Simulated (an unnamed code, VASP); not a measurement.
# One calculation of Pd, two programs

```
CELL_PARAMETERS angstrom
0.00000 1.97348 1.97348
1.97348 0.00000 1.97348
1.97348 1.97348 0.00000
ATOMIC_POSITIONS crystal
Pd 0.00000 0.00000 0.00000
```

Alike in both runs: task relaxation of cell and atoms; functional PBE; k mesh 16 × 16 × 16; occupations fermi-dirac, width 0.1 eV; no spin polarisation.

|  | VASP | unnamed code |
| --- | --- | --- |
| version | VASP 6.6.1 | unnamed code |
| potentials or method | VASP PAW PBE potentials, release 64 (Pd) | PAW with the unnamed code's default frozen-core files, scalar-relativistic |
| plane-wave cutoff (eV) | 600 | 420 |
| valence electrons in the cell | 10 | 18 |

|  | VASP | unnamed code | unnamed code less VASP |
| --- | --- | --- | --- |
| relaxed volume (Å³/atom) | 15.33 | 15.36 | +0.030 |
| relaxed cell length with the largest relative difference (Å) | 2.788 | 2.790 | +0.0019 |

The two sets of potentials don't hold the same shells in valence.

Cost of the runs:

|  | VASP | unnamed code |
| --- | --- | --- |
| wall time | not given | 3.5 s |
| run on | 1 core | 1 thread |
| processor | Intel Xeon 8259CL | Intel Xeon Platinum 8488C (Sapphire Rapids) |
| launch command | `mpirun -np 1 vasp_std > vasp.out` | `dft run input.yaml --threads 1 --pin off --max-ram 2048MiB --backend cpu --events-out ev --progress --plain --runs-dir out` |

Each run was timed once on a host shared with other jobs, which can slow it. The unnamed code's time covers its whole relaxation, of 4 steps. The unnamed code was a development build.
